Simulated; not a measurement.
**LuTe (rocksalt): exact exchange against the cheap answer (a further series)**

An exercise on one series of results from a longer session: the logs are not shown, and one member is left open.

Program: an electronic-structure code. Level of theory: DFT at several levels, plane waves, PAW. These are calculated values, not measurements.

## The starting structure

It takes space group Fm-3m (No. 225, cubic). The conventional cell has a = 5.961 Å, b = 5.961 Å, c = 5.961 Å, α = 90.00°, β = 90.00°, γ = 90.00°. Lu (site symmetry m-3m) has 6 Te at 2.98 Å as nearest neighbours. Around Te (site symmetry m-3m) lie 6 Lu at 2.98 Å.

Structure file:

```
Lu Te
1.0
     0.00000    2.98050    2.98050
     2.98050    0.00000    2.98050
     2.98050    2.98050    0.00000
Lu Te
1 1
Direct
  0.50000 0.50000 0.50000
  0.00000 0.00000 0.00000
```

At PBE, an earlier run found 3.17 GPa for this cell of 26.477 Å³/atom (8×8×8 mesh), metallic. The cell is compressed at this level.

All runs below keep this geometry.

Levels to run, all on a 6×6×6 mesh: r²SCAN0 form (fraction 0.15); HSE06 form (fraction 0.1); HSE06. Hardware: 4 threads of Intel Xeon Platinum 8259CL at 2.50GHz (Skylake/Cascade Lake), shared host.

An earlier series ran PBE on this mesh: volume 26.477 Å³/atom, pressure 3.09 GPa, a metal on this mesh.

The first run:

Contents of input.yaml:

```yaml
crystal:
  lattice:
    - [0.0, 2.9804994433, 2.9804994433]
    - [2.9804994433, 0.0, 2.9804994433]
    - [2.9804994433, 2.9804994433, 0.0]
  atoms:
    - { symbol: Lu, position: [0.5, 0.5, 0.5] }
    - { symbol: Te, position: [0.0, 0.0, 0.0] }
basis:
  ecutwfc: 500
  ecutrho_ratio: 4
kpoints:
  mp_grid: { grid: [6, 6, 6] }
hamiltonian:
  xc: { exchange: r2scan, correlation: r2scan, exx: { coeff: 0.15 } }
scf:
  occupations: { method: gaussian, width: 0.05 }
  n_extra_bands: 9
output:
  forces: true
  stress: true
  eigenvalues: true
  populations: true
  hubbard: { sites: [{ species: Lu, l: f }] }
  dos: { projected: true, de: 0.02 }
```

Command:

```console
$ dft run input.yaml --threads 4 --pin off --max-ram 6144MiB --backend cpu --events-out ev --progress --plain --runs-dir out
```

Among the steps run: r²SCAN0 form (fraction 0.15); HSE06 form (fraction 0.1); HSE06.

One of the session's tables, all rows but one given; the rest of the session is left out.

```
                       level  pressure (GPa)
        PBE (earlier series)             3.1
r²SCAN0 form (fraction 0.15)             2.2
   HSE06 form (fraction 0.1)             2.8
                       HSE06               ?
```

**Question.** Estimate the row for HSE06.

The run gave: pressure (GPa): 2.5. In the column «pressure (GPa)» it lies between r²SCAN0 form (fraction 0.15) (2.2) and HSE06 form (fraction 0.1) (2.8).

Limits of these values: «metal» means no gap on the mesh; bands that overlap can still move apart without opening one. Gaps are over this coarse mesh alone, and total energies of different levels can't be compared. The program warned that the SCF threshold is loose for the stress of this hybrid run. For a metal under a hybrid functional this mesh is coarse. Warnings in the runs' records: stress scf threshold loose, filled band counts differ across k points, stress exchange threshold loose.

Timing: 5 timed runs behind this (inputs of 2 atoms) took 0.92 to 41 s of wall time each (median 29 s), on 4 threads of Intel Xeon Platinum 8259CL (Skylake/Cascade Lake). Among them: PBE single point (2 runs), 0.92 to 1.2 s each; HSE06 single point, 34 s. The times give a sense of scale, and aren't a controlled comparison. The machines were shared with other jobs. The program was a development build.
